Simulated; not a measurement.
**Ag started on a Ga site in wurtzite GaN, 96 atoms, charge −1**

All numbers come from an electronic-structure code (PAW, plane waves, no spin–orbit coupling) at the single k point (¼, ¼, ¼) without its symmetry partners. The atoms were relaxed with PBEsol in a fixed cell; other functionals are single points on those atoms unless said otherwise. The valence top and gap of the host come from its small cell on a dense mesh, with the band extrema sought between the mesh points, lined up by the mean potential, PBEsol gap 1.87 eV, HSE06 (atoms relaxed with HSE06) gap 3.19 eV. The charge correction uses an assumed dielectric constant of 9.5.

Relaxed structure:

```cif
data_structure
_symmetry_space_group_name_H-M 'P 1'
_symmetry_Int_Tables_number 1
_cell_length_a 9.5482
_cell_length_b 11.0254
_cell_length_c 10.3712
_cell_angle_alpha 90.000
_cell_angle_beta 90.000
_cell_angle_gamma 90.000
_cell_volume 1091.81
loop_
_atom_site_label
_atom_site_type_symbol
_atom_site_fract_x
_atom_site_fract_y
_atom_site_fract_z
_atom_site_occupancy
Ga1 Ga 0.16675 0.08319 0.25078 1
Ga2 Ga 0.16584 0.08319 0.74987 1
Ga3 Ga 0.00037 0.33405 0.25096 1
Ga4 Ga 0.99911 0.33380 0.74896 1
Ga5 Ga 0.50011 0.08280 0.25003 1
Ga6 Ga 0.49961 0.08388 0.74894 1
Ga7 Ga 0.33352 0.33230 0.24871 1
Ga8 Ga 0.33128 0.33252 0.75332 1
Ga9 Ga 0.16773 0.58309 0.25060 1
Ga10 Ga 0.16763 0.58309 0.74958 1
Ga11 Ga 0.00051 0.83308 0.25001 1
Ga12 Ga 0.00005 0.83281 0.75026 1
Ga13 Ga 0.83351 0.08369 0.25028 1
Ga14 Ga 0.83318 0.08395 0.74920 1
Ga15 Ga 0.66797 0.33288 0.24474 1
Ga16 Ga 0.66530 0.33380 0.75154 1
Ga17 Ga 0.50156 0.58433 0.24860 1
Ga18 Ga 0.49999 0.58504 0.75282 1
Ga19 Ga 0.33361 0.83299 0.25082 1
Ga20 Ga 0.33338 0.83378 0.74975 1
Ga21 Ga 0.83413 0.58341 0.24987 1
Ga22 Ga 0.83291 0.58333 0.74903 1
Ga23 Ga 0.66772 0.83329 0.25057 1
Ga24 Ga 0.66704 0.83404 0.74972 1
Ga25 Ga 0.00011 0.16758 0.49912 1
Ga26 Ga 0.99997 0.16718 0.99996 1
Ga27 Ga 0.33136 0.16441 0.49985 1
Ga28 Ga 0.33289 0.16534 0.00040 1
Ga29 Ga 0.16873 0.41591 0.50026 1
Ga30 Ga 0.16578 0.41676 0.00068 1
Ga31 Ga 0.00147 0.66548 0.49989 1
Ga32 Ga 0.00053 0.66621 0.99999 1
Ga33 Ga 0.66646 0.16664 0.49862 1
Ga34 Ga 0.66680 0.16564 0.99923 1
Ga35 Ga 0.49933 0.41709 0.99675 1
Ga36 Ga 0.33596 0.66688 0.49981 1
Ga37 Ga 0.33303 0.66758 0.00072 1
Ga38 Ga 0.16563 0.91556 0.50033 1
Ga39 Ga 0.16660 0.91664 0.00023 1
Ga40 Ga 0.83239 0.41703 0.49899 1
Ga41 Ga 0.83421 0.41708 0.99924 1
Ga42 Ga 0.66856 0.66916 0.49973 1
Ga43 Ga 0.66812 0.66773 0.00014 1
Ga44 Ga 0.50070 0.91630 0.49935 1
Ga45 Ga 0.50030 0.91670 0.00002 1
Ga46 Ga 0.83546 0.91732 0.50013 1
Ga47 Ga 0.83398 0.91700 0.99998 1
N1 N 0.00031 0.16714 0.18825 1
N2 N 0.99980 0.16698 0.68778 1
N3 N 0.33365 0.16440 0.18728 1
N4 N 0.33221 0.16606 0.68863 1
N5 N 0.16624 0.41729 0.18779 1
N6 N 0.16606 0.41657 0.68867 1
N7 N 0.00113 0.66667 0.18821 1
N8 N 0.00045 0.66641 0.68822 1
N9 N 0.66668 0.16448 0.18624 1
N10 N 0.66652 0.16707 0.68756 1
N11 N 0.50023 0.41688 0.18632 1
N12 N 0.49674 0.41795 0.71499 1
N13 N 0.33266 0.66724 0.18773 1
N14 N 0.33351 0.66763 0.68851 1
N15 N 0.16691 0.91651 0.18820 1
N16 N 0.16615 0.91642 0.68871 1
N17 N 0.83549 0.41785 0.18614 1
N18 N 0.83216 0.41670 0.68773 1
N19 N 0.66964 0.66770 0.18690 1
N20 N 0.66706 0.66783 0.68854 1
N21 N 0.50056 0.91583 0.18827 1
N22 N 0.50021 0.91687 0.68792 1
N23 N 0.83442 0.91694 0.18801 1
N24 N 0.83423 0.91699 0.68849 1
N25 N 0.16372 0.08003 0.43856 1
N26 N 0.16567 0.08278 0.93807 1
N27 N 0.00016 0.33405 0.43878 1
N28 N 0.99989 0.33329 0.93717 1
N29 N 0.49959 0.08267 0.43820 1
N30 N 0.49977 0.08293 0.93717 1
N31 N 0.31713 0.32197 0.43113 1
N32 N 0.33036 0.33153 0.94217 1
N33 N 0.16846 0.58314 0.43878 1
N34 N 0.16703 0.58340 0.93785 1
N35 N 0.00016 0.83171 0.43821 1
N36 N 0.00013 0.83291 0.93843 1
N37 N 0.83476 0.08259 0.43824 1
N38 N 0.83396 0.08316 0.93745 1
N39 N 0.68345 0.32484 0.42668 1
N40 N 0.66843 0.33226 0.94082 1
N41 N 0.50375 0.60228 0.43051 1
N42 N 0.50039 0.58657 0.94183 1
N43 N 0.33239 0.83507 0.43872 1
N44 N 0.33318 0.83411 0.93806 1
N45 N 0.83454 0.58387 0.43813 1
N46 N 0.83388 0.58366 0.93713 1
N47 N 0.66963 0.83690 0.43836 1
N48 N 0.66728 0.83437 0.93790 1
Ag1 Ag 0.50249 0.41608 0.50609 1
```

Chemical potentials μ are those of reference phases of the elements at zero temperature by the same functional (the usual solids, diamond for C, grey Sn, and the molecules H2, N2, O2, F2, Cl2, Br2 and S8).

```
functional  E(defect) − E(host) − Σ nμ + q·E_VBM (eV)  monopole (eV)  alignment (eV)  formation energy at E_F = VBM (eV)  moment (μB)             wall time, shared host
    PBEsol                                       6.51           0.21           -0.08                                6.64          1.0  18 s on NVIDIA GB300 (relaxation)
```

Task: Estimate the formation energy and moment that HSE06 (atoms relaxed with HSE06) gives on these atoms.

Result: 7.86 eV at E_F = VBM (7.72 eV before the monopole term 0.21 eV and the alignment -0.07 eV), moment 1.0 μB.

HSE06 (atoms relaxed with HSE06) one-electron levels near the gap (the ten most localised at most), from the host's valence top, not corrected for the charge's images:

| level (eV) | spin | filling | atoms sharing it | element of the atom with most weight |
| --- | --- | --- | --- | --- |
| -0.27 | up | 1.00 | 56.7 | spread |
| -0.21 | down | 1.00 | 60.5 | spread |
| 0.11 | up | 1.00 | 12.9 | Ag |
| 0.45 | up | 1.00 | 6.9 | N |
| 0.58 | up | 1.00 | 6.5 | N |
| 0.66 | down | 1.00 | 6.3 | N |
| 0.68 | down | 1.00 | 6.4 | N |
| 1.82 | down | 0.00 | 5.0 | N |

PBEsol tends to spread a hole over several anions where a hybrid would trap it on one, and single points on PBEsol atoms lack that distortion.

All elements are taken at their own reference at once; growth conditions shift these energies, within the limits that competing phases set.

One k point and a cell of this size can leave errors of several tenths of an eV in such numbers.
